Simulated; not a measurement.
**Which arrangement of a defect in zincblende BN is lowest?**

Calculated with an electronic-structure code (density functional theory, PAW, plane waves); no spin–orbit coupling unless a column names it. Supercell B33N32, charge −1, a = 7.212 Å, b = 7.212 Å, c = 7.212 Å, α = 90.00°, β = 90.00°, γ = 90.00°, the single k point (¼, ¼, ¼) without its symmetry partners. All starts hold the same atoms, so total energies compare directly. Each was relaxed with PBEsol in a fixed cell; other functionals are single points on PBEsol atoms.

Starts (places in fractions of the cell):
- start 1: an added B started as a split pair with a B atom at (0.500, 0.500, 0.500)
- start 2: B started in the widest void at (0.375, 0.375, 0.375)

**Question.** Which start is likely to end lowest, and by about how much?

**Answer.** PBEsol: start 1, by 0.32 eV over the next; HSE06: start 1, by 0.48 eV over the next.

| start | PBEsol energy above the lowest (eV) | HSE06 energy above the lowest (eV) | moment (μB; PBEsol, HSE06) | nearest atoms at the end (Å) |
| --- | --- | --- | --- | --- |
| start 1 | 0.00 | 0.00 | 0 (no spin) | N 1.41, B 1.45, N 1.45, B 2.20 |
| start 2 | 0.32 | 0.48 | 0 (no spin) | N 1.36, B 1.44, B 1.67, B 1.80 |

The functionals agree on the lowest. By HSE06 the Boltzmann weight of the second against the lowest is about 0.004 at 1000 K, before site counts and vibrations. Two or more spare electrons ran without spin, so states with unpaired spins weren't tried; where they sit decides much of these differences. All ends ran without spin; a pair of light atoms that share a site can have a triplet below.

Nearest atoms count from the first placed atom, else from the first vacant site. Each end is a point of small forces, not tested as a minimum, and a lower structure may exist that no start reached.

Wall time of the runs with 65 atoms in the input: HSE06 single point (2 runs), 47 to 49 s each; PBEsol relaxation (2 runs), 50 to 61 s each. They ran on 7 threads of Arm Neoverse V2. Launch command: `dft run in.yaml --threads 7 --pin off --max-ram 13300MiB --runs-dir r --events-out ev --progress --plain`. The times give a sense of scale, and aren't a controlled comparison. The hosts were shared, so the times are rough. The program was a development build.
